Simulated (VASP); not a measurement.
GeS:

```
CELL_PARAMETERS angstrom
0.00000 3.04879 3.04879
3.04879 0.00000 3.04879
3.04879 3.04879 0.00000
ATOMIC_POSITIONS crystal
Ge 0.00000 0.00000 0.00000
S 0.25000 0.25000 0.25000
```

The cell was built by a generator and needn't be a form met in nature.

```yaml
Program: VASP 6.6.1
Task: relaxation of cell and atoms
Functional: PBEsol
Potentials_or_basis: VASP PAW PBE potentials, release 64 (Ge_d, S)
Cutoff: 600 eV
k_mesh: 6 × 6 × 6
Occupations: fermi-dirac, width 0.02 eV
Spin: no spin polarisation
```

At the start: pressure -2.0 GPa; volume 28.34 Å³/atom.

Problem. How do energy, volume and symmetry change on relaxing?

Solution. Over 7 steps the energy falls by 8.9 meV/atom and the volume is 26.89 Å³/atom (-5.1 %); space group F-43m (No. 216, to 0.05 Å).

The path:
```csv
step,energy change (eV),largest force (eV/Å),pressure (GPa),volume (Å³)
1,0.0000,0.0000,-1.98,56.68
2,-0.0178,0.0000,-0.34,53.86
3,-0.0174,0.0000,0.30,53.31
4,-0.0177,0.0000,0.14,53.56
5,-0.0178,0.0000,0.12,53.72
6,-0.0178,0.0000,-0.05,53.79
7,-0.0178,0.0000,-0.02,53.79
```

Final structure:
```cif
data_structure
_symmetry_space_group_name_H-M 'P 1'
_symmetry_Int_Tables_number 1
_cell_length_a 4.2370
_cell_length_b 4.2370
_cell_length_c 4.2370
_cell_angle_alpha 60.000
_cell_angle_beta 60.000
_cell_angle_gamma 60.000
_cell_volume 53.79
loop_
_atom_site_label
_atom_site_type_symbol
_atom_site_fract_x
_atom_site_fract_y
_atom_site_fract_z
_atom_site_occupancy
Ge1 Ge 0.00000 0.00000 0.00000 1
S1 S 0.25000 0.25000 0.25000 1
```

Caveat: the PAW data sets were made with another functional, which shifts forces and pressure a little.

Run time: the PBEsol cell relaxation behind this (2 atoms in its input) needed 46 s (wall time) on one MPI rank of AMD EPYC 9R45 (Zen 5). Command: `mpirun -np 1 vasp_std > vasp.out`. The host was shared with other jobs, which can slow a run.
